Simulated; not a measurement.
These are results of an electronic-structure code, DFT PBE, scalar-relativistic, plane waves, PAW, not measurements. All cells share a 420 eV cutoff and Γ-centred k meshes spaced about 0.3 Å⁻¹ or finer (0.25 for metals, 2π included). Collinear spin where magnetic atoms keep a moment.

Structures of ZrCrC5, relaxed with PBE:

#1. (ferromagnetic moments up to 0.8 μB) Space group P3m1 (No. 156), trigonal, a = 2.672 Å, c = 11.249 Å. Zr has 4 C at 2.30–2.40 Å, 6 Zr at 2.67 Å, 3 C at 2.79 Å and 3 Cr at 3.22 Å; around Cr lie 3 C at 1.91 Å, 6 C at 2.50 Å, 6 Cr at 2.67 Å and 3 Zr at 3.22 Å; C on its first site is surrounded by 3 C at 1.54 Å and 1 Zr at 2.40 Å; C on its second site is surrounded by 3 C at 1.54 Å, 6 C at 2.67 Å and 3 Zr at 2.79 Å; 3 more sites not described.

#2. (ferromagnetic moments up to 1.2 μB) Space group Pmm2 (No. 25), orthorhombic, a = 2.672 Å, b = 4.253 Å, c = 6.101 Å. Zr has 2 C at 2.26 Å, 6 C at 2.62–2.68 Å, 2 Zr at 2.67 Å and 4 Cr at 3.23 Å; Cr is surrounded by 2 C at 1.85 Å, 6 C at 2.33–2.40 Å, 2 Cr at 2.67 Å and 4 Zr at 3.23 Å; around C on a site of symmetry m lie 3 C at 1.45–1.50 Å, 2 Cr at 2.40 Å, 4 C at 2.51 Å and 1 Zr at 2.62 Å; C on a second site of symmetry m is surrounded by 3 C at 1.45–1.50 Å, 1 Cr at 2.33 Å, 4 C at 2.51 Å, 2 C at 2.67 Å, 2 Zr at 2.68 Å and 1 C at 2.80 Å; 1 more site not described.

With PBE the energies per atom relative to #1 are: #2 −47 meV.

Q: What do the differences become with r2SCAN (500 eV) at these PBE geometries?

A: The order stays #2 < #1.

| cell | group | coarse PBE screen (meV/atom, to 10) | PBE, fine mesh (meV/atom) | r2SCAN at the PBE cell (meV/atom) | r2SCAN pressure (GPa) | gap PBE (eV) | gap r2SCAN (eV) |
| --- | --- | --- | --- | --- | --- | --- | --- |
| #1 | P3m1 | 0 | 0 | 0 | -1.2 | 0.00 | 0.00 |
| #2 | Pmm2 | -40 | -47 | -99 | -1.3 | 0.00 | 0.00 |

Energies count from #1, gaps are read on the mesh, and pressure is positive in compression.

Even the lowest cell shown lies +0.50 eV/atom against the elements' standard structures at this level. Weakly bound directions are ill-defined at this level, which has no dispersion term (P3m1), and this can change margins and order among such cells. Cells relaxed within their symmetry can be saddle points.

Wall-clock times with 7 atoms in the input, where recorded: r2SCAN single point (2 runs), 4.1 to 7.7 min each; PBE cell relaxation (2 runs), 12 to 14 min each. They ran on one thread of Intel Xeon at 2.5 GHz (Skylake/Cascade Lake). Launch command: `dft run input.yaml --threads 1 --pin off --max-ram 2560MiB --backend cpu --events-out ev --progress --plain --runs-dir out`. The times give a sense of scale, and aren't a controlled comparison. The hosts were shared, so the times are rough. The program was a development build.
